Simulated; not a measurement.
# EuSi₂ in the MoSi2-type structure

Level of theory: DFT, PBE, scalar-relativistic, collinear spin; plane waves to 420 eV with PAW datasets, 14×14×14 k-mesh, Gaussian smearing of 0.05 eV. The datasets are the program's generated set soft_2.

```
CELL_PARAMETERS angstrom
-1.69483 1.69483 5.27094
1.69483 -1.69483 5.27094
1.69483 1.69483 -5.27094
ATOMIC_POSITIONS crystal
Eu 0.00000 0.00000 0.00000
Si 0.29363 0.29363 0.00000
Si 0.70637 0.70637 0.00000
```

This is a trial structure; measured cells of the compound in the Crystallography Open Database are in space group P6/mmm.

Magnetic state: ferromagnetic, site spin moments Eu 6.73 μB.

Problem. Which orbitals carry the states at the Fermi level, and how many states are there?

Solution. Within 0.1 eV of it: Eu 4f 39 %, Si 3p 31 %, Eu 5d 24 % (shares among the projected shells; no valence p shell of Eu is among them). The Fermi level sits on a steep edge: the density of states is 2.8, 2.2 and 1.9 states/eV per cell at −0.1, 0 and +0.1 eV.

Density of states (tetrahedra, averaged over 0.3 eV; states/eV per cell of 3 atoms; energy in eV from the Fermi level; projections on Löwdin-orthogonalised atomic orbitals, summed over sites):

```
    E  total  Eu 4f up  Si 3p  Eu 5d up  Eu 5d down  Si 3s
-6.70    0.6       0.0    0.2       0.0         0.0    0.3
-6.40    0.7       0.0    0.2       0.1         0.0    0.4
-6.10    0.8       0.0    0.2       0.1         0.0    0.4
-5.80    0.8       0.0    0.2       0.0         0.0    0.4
-5.50    0.9       0.0    0.3       0.1         0.0    0.4
-5.20    0.8       0.0    0.3       0.1         0.0    0.4
-4.90    0.6       0.0    0.3       0.0         0.0    0.2
-4.60    0.5       0.0    0.3       0.0         0.0    0.1
-4.30    0.6       0.0    0.4       0.0         0.0    0.1
-4.00    0.8       0.0    0.6       0.1         0.0    0.1
-3.70    1.1       0.0    0.8       0.1         0.1    0.1
-3.40    1.2       0.0    0.8       0.1         0.1    0.1
-3.10    1.4       0.0    0.9       0.1         0.1    0.1
-2.80    1.5       0.0    0.9       0.1         0.1    0.1
-2.50    1.2       0.0    0.8       0.1         0.1    0.1
-2.20    1.6       0.0    1.0       0.2         0.1    0.1
-1.90    2.2       0.1    1.3       0.3         0.2    0.1
-1.60    2.1       0.1    1.2       0.3         0.3    0.1
-1.30    1.9       0.2    1.0       0.2         0.2    0.1
-1.00    2.0       0.4    1.0       0.2         0.2    0.1
-0.70    4.1       2.7    0.8       0.2         0.2    0.1
-0.40   18.6      17.1    0.7       0.4         0.1    0.1
-0.10    3.1       1.7    0.7       0.4         0.1    0.1
 0.20    1.7       0.3    0.6       0.5         0.1    0.1
 0.50    1.4       0.1    0.5       0.4         0.1    0.1
 0.80    1.7       0.1    0.6       0.5         0.3    0.1
 1.10    2.0       0.1    0.6       0.5         0.5    0.1
 1.40    2.0       0.0    0.6       0.3         0.7    0.1
 1.70    1.6       0.0    0.6       0.2         0.5    0.1
 2.00    1.4       0.0    0.5       0.3         0.2    0.1
 2.30    1.5       0.0    0.5       0.4         0.3    0.1
 2.60    1.6       0.0    0.4       0.4         0.3    0.1
 2.90    2.0       0.0    0.4       0.4         0.4    0.2
 3.20    2.1       0.0    0.4       0.5         0.3    0.2
 3.50    3.1       0.0    0.5       0.8         0.3    0.2
 3.80    4.9       0.0    0.5       1.0         0.4    0.3
 4.10    8.5       0.0    0.5       0.7         0.4    0.2
```

Without a U the 4f levels of Eu lie too near the Fermi level, so their share of the states there, and what hangs on it, is overstated. No spin–orbit coupling, a notable omission for heavy elements. The run wasn't fully tested for a lower electronic state. Site moments are of spin, integrated over atomic spheres. The moments were started parallel, and the real magnetic order may be another.

Timing: the run behind this (3 atoms in its input, 3 SCF iterations) took 75 s on 2 threads of Arm Neoverse V2, with a peak memory of 1.5 GiB. The command was `dft run input.yaml --threads 2 --pin off --max-ram 2662MiB --backend cpu --events-out ev --progress --plain --runs-dir out`. The host was shared, so the time is rough. The program was a development build.
